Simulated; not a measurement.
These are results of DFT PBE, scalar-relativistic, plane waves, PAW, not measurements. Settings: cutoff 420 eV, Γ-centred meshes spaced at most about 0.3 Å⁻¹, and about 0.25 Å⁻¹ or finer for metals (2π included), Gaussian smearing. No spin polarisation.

Each guess is relaxed in cell and atoms at zero pressure, on a coarse mesh first where it starts far from rest and then on a converged one. The steps can't lower the symmetry of the start, but it can rise. Energies are static (0 K, no zero-point motion).

Two unrelaxed guesses for CaGe₂N₃:

A.

```cif
data_structure
_symmetry_space_group_name_H-M 'Cmmm'
_symmetry_Int_Tables_number 65
_cell_length_a 5.4156
_cell_length_b 8.8181
_cell_length_c 4.0647
_cell_angle_alpha 90.000
_cell_angle_beta 90.000
_cell_angle_gamma 90.000
_cell_volume 194.11
loop_
_atom_site_label
_atom_site_type_symbol
_atom_site_symmetry_multiplicity
_atom_site_Wyckoff_symbol
_atom_site_fract_x
_atom_site_fract_y
_atom_site_fract_z
_atom_site_occupancy
Ca1 Ca 2 b 0.50000 0.00000 0.00000 1
Ge1 Ge 4 f 0.25000 0.25000 0.50000 1
N1 N 4 i 0.50000 0.34414 0.00000 1
N2 N 2 d 0.00000 0.00000 0.50000 1
```

B.

```cif
data_structure
_symmetry_space_group_name_H-M 'C2/m'
_symmetry_Int_Tables_number 12
_cell_length_a 5.6292
_cell_length_b 9.7182
_cell_length_c 3.2538
_cell_angle_alpha 90.000
_cell_angle_beta 90.350
_cell_angle_gamma 90.000
_cell_volume 178.00
loop_
_atom_site_label
_atom_site_type_symbol
_atom_site_symmetry_multiplicity
_atom_site_Wyckoff_symbol
_atom_site_fract_x
_atom_site_fract_y
_atom_site_fract_z
_atom_site_occupancy
Ca1 Ca 2 a 0.00000 0.00000 0.00000 1
Ge1 Ge 4 g 0.50000 0.83600 0.00000 1
N1 N 2 d 0.50000 0.00000 0.50000 1
N2 N 4 f 0.25000 0.25000 0.50000 1
```

Question: Where do they end, and which end is lower?

Answer: B ends lower, by 0.54 eV/atom. A: Cmmm at 16.2 Å³/atom → Cmmm at 14.8 Å³/atom; B: C2/m at 14.8 Å³/atom → C2/m at 15.6 Å³/atom. Counting N atoms around Ca and Ge (those within 1.25 times the shortest such distance or 1.15 times the sum of covalent radii, 1.27 where that leaves under three; a plus sign parts nearer from farther groups), the end of A has Ca 2+4, Ge 4 and the end of B has Ca 4, Ge 2+2. The end of B holds Ge–Ge pairs (shortest 2.46 Å); in the end of A the shortest Ge–Ge distance is 2.65 Å, near bonding range too. End of A. Conventional cell: a = 5.291 Å, b = 11.038 Å, c = 3.041 Å. Around Ca lie 2 N at 2.29 Å, 2 Ca at 3.04 Å and 4 N at 3.05 Å; around Ge lie 4 N at 2.07 Å, 2 Ge at 2.65 Å, 2 Ge at 3.04 Å and 2 N at 3.06 Å; N on a site of symmetry m2m has 4 Ge at 2.07 Å and 1 Ca at 2.29 Å; 1 more site not described. End of B. Conventional cell: a = 5.968 Å, b = 8.808 Å, c = 3.559 Å, β = 91.5°. Ca has 4 N at 2.66 Å and 6 Ge at 3.17–3.23 Å; Ge is surrounded by 2 N at 1.78 Å, 2 N at 2.16 Å, 1 Ge at 2.46 Å and 3 Ca at 3.17–3.23 Å; around N on a site of symmetry 2/m lie 4 Ge at 2.16 Å; 1 more site not described.

Ends held by symmetry can be saddle points. Neither end is the lowest form computed: that has space group P-3m1 (No. 164) and lies 0.30 eV/atom below the better end. Even the lowest of the cells shown lies +0.31 eV/atom against the elements. In C2/m, Cmmm an odd number of electrons in the primitive cell allows no gap without spin; a larger cell or a magnetic state could open one. A magnetic state wasn't ruled out in cells without spin, among them C2/m, Cmmm. Some structure types and database cells were kept out of the candidates from the start, so a known form may be missing.
